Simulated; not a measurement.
# Cr (simple hexagonal type): a single-point run

The task is a single-point run on Cr (simple hexagonal type).

Method: DFT, PBE, PAW with the program's default frozen-core files, scalar-relativistic (as first typed).

1 further run of the same task is left out (for a known fault of the program).

### 1 The starting structure

Symmetry: P6/mmm, No. 191, hexagonal system. Conventional cell: a = 2.381 Å, b = 2.381 Å, c = 2.104 Å, α = 90.00°, β = 90.00°, γ = 120.00°. Cr (site symmetry 6/mmm) is surrounded by 8 Cr at 2.10 to 2.38 Å.

As a file:

```cif
data_structure
_symmetry_space_group_name_H-M 'P6/mmm'
_symmetry_Int_Tables_number 191
_cell_length_a 2.3810
_cell_length_b 2.3810
_cell_length_c 2.1036
_cell_angle_alpha 90.000
_cell_angle_beta 90.000
_cell_angle_gamma 120.000
_cell_volume 10.33
loop_
_atom_site_label
_atom_site_type_symbol
_atom_site_symmetry_multiplicity
_atom_site_Wyckoff_symbol
_atom_site_fract_x
_atom_site_fract_y
_atom_site_fract_z
_atom_site_occupancy
Cr1 Cr 1 a 0.00000 0.00000 0.00000 1
```

### 2 The calculation

Contents of input.yaml:

```yaml
crystal:
  lattice:
    - [2.3809534935, 0.0, 0.0]
    - [-1.1904767468, 2.0619662106, 0.0]
    - [0.0, 0.0, 2.1036037047]
  atoms:
    - { symbol: Cr, position: [0.0, 0.0, 0.0], spin: 2.0 }
magnetization:
  spin_polarized: true
kpoints:
  mp_grid: { grid: [0, 18, 16] }
scf:
  occupations: { method: fermi_dirac, width: 0.08 }
  max_iter: 60
hamiltonian:
  xc: pbe
  pseudopotentials: { kind: paw, partial_waves: polarizable }
output:
  forces: true
  stress: true
  eigenvalues: true
```

Command:

```bash
$ dft run input.yaml --threads 1 --pin off --max-ram 3072MiB --backend cpu --events-out ev --progress --plain --runs-dir out
```

Log:

```text
Error: invalid value for `kpoints.mp_grid.grid`: each dimension must be in 1..=255
```

Wall time 0.07 s (1 thread of Arm Neoverse N1, shared host); peak memory 0.067 GiB.

### 3 Diagnosis

Nothing was computed: the input was turned down at the start. Its message: «invalid value for `kpoints.mp_grid.grid`: each dimension must be in 1..=255»

Look at the input: kpoints.mp_grid.grid is [0, 18, 16]. No mesh follows from the k-point block as it stands.

The cure: set kpoints.mp_grid.grid to [18, 18, 16].

### 4 Second try

Other changes include scf.max_iter, hamiltonian.pseudopotentials.

input.yaml: that of step 2 with these lines changed.

```diff
@@ -10,9 +10,8 @@
 kpoints:
-  mp_grid: { grid: [0, 18, 16] }
+  mp_grid: { grid: [18, 18, 16] }
 scf:
   occupations: { method: fermi_dirac, width: 0.08 }
-  max_iter: 60
 hamiltonian:
   xc: pbe
-  pseudopotentials: { kind: paw, partial_waves: polarizable }
+  pseudopotentials: { kind: nc }
 output:
```

Command:

```bash
$ dft run input.yaml --threads 1 --pin off --max-ram 3072MiB --backend cpu --events-out ev --progress --plain --runs-dir out
```

Excerpt of the output:

```text
[...]
Basis set: ecut = 1278.935154 eV, 1051 PW (Γ), exchange–correlation on 60×60×50 points (8 copies of the dense FFT grid, shifted against one another)
[...]
Magnetic group: BNS 191.233 (UNI 1463), of the structure as read, at distance tolerance 2.2e-5 Å
k-points: 333 of 5184
[...]
SCF iter   1: F=—  HF=-2586.463633 eV  |F-HF|=—  |Δ(HF+E_count)|=         —  Δρ=2.26e-1 (↑2.26e-1 ↓9.57e-2)  dr2=2.72e0  dr2_m=1.87e0  M=0.754 μB ∫|m|=0.760 μB  β_m=0.30  ethr=3.10e-3  ⟨swp⟩=6.0  Hψ=50859  notcnv=0
preconditioner: auto → none  [metal: Δε(μ)=0.005 eV  Ē_g=10.950 eV  σ=0.080 eV  W_gap=0.02  n_scr=0 (ndim 8)  ℏωp=28.3 eV  f_vac=0.000  D(μ)=0.96/eV (n_scr^D=8)]
SCF iter   2: F=—  HF=-2585.855421 eV  |F-HF|=—  |Δ(HF+E_count)|=   6.08e-1  Δρ=1.22e-1 (↑1.22e-1 ↓9.62e-2)  dr2=2.68e-1  dr2_m=9.82e-1  M=0.688 μB ∫|m|=0.698 μB  β_m=0.30  ethr=3.10e-3  ⟨swp⟩=3.3  Hψ=21505  notcnv=0  defer=141
[...]
SCF iter  15: F=—  HF=-2586.080628 eV  |F-HF|=—  |Δ(HF+E_count)|=   9.93e-9  Δρ=1.51e-6 (↑1.49e-6 ↓1.51e-6)  dr2=1.09e-11  dr2_m=2.04e-10  M=-0.000 μB ∫|m|=0.000 μB  β_m=0.89  ethr=1.93e-10  ⟨swp⟩=3.0  Hψ=20190  notcnv=0
SCF iter  16: F=-2586.080628 eV  HF=-2586.080628 eV  |F-HF|=2.27e-12  |Δ(HF+E_count)|=  4.39e-10  Δρ=2.02e-7 (↑2.02e-7 ↓1.74e-7)  dr2=6.21e-13  dr2_m=2.65e-12  M=-0.000 μB ∫|m|=0.000 μB  ethr=1.00e-12  ⟨swp⟩=2.3  Hψ=15630  notcnv=0
[...]
SCF converged after 16 iterations
Magnetization: -0.0000 μB (7.0000 up, 7.0000 down)
[...]
Free energy (F): -2586.080628 eV
[...]
E sigma→0 (E₀):  -2586.068415 eV
[...]
Fermi energy:    22.276142 eV
[...]
  P = ⅓ Tr σ = 51.5363 GPa (515.363 kbar)
[...]
```

Wall time 68 s (1 thread of Arm Neoverse N1, shared host); peak memory 0.47 GiB.

### 5 Summary of results

```
                           quantity                      value
                          first try                    refused
                              cause         ill-defined k-mesh
                         second try   converged, 16 SCF cycles
energy (zero set by the potentials)              -2586.0806 eV
                           pressure                  51.54 GPa
                    gap on the mesh  none (metal on this mesh)
                      largest force                 0.000 eV/Å
```

What this shows: The second try converges in 16 SCF cycles. The structure is not at rest: the sound run finds 52 GPa, so these are no properties of the relaxed crystal. 
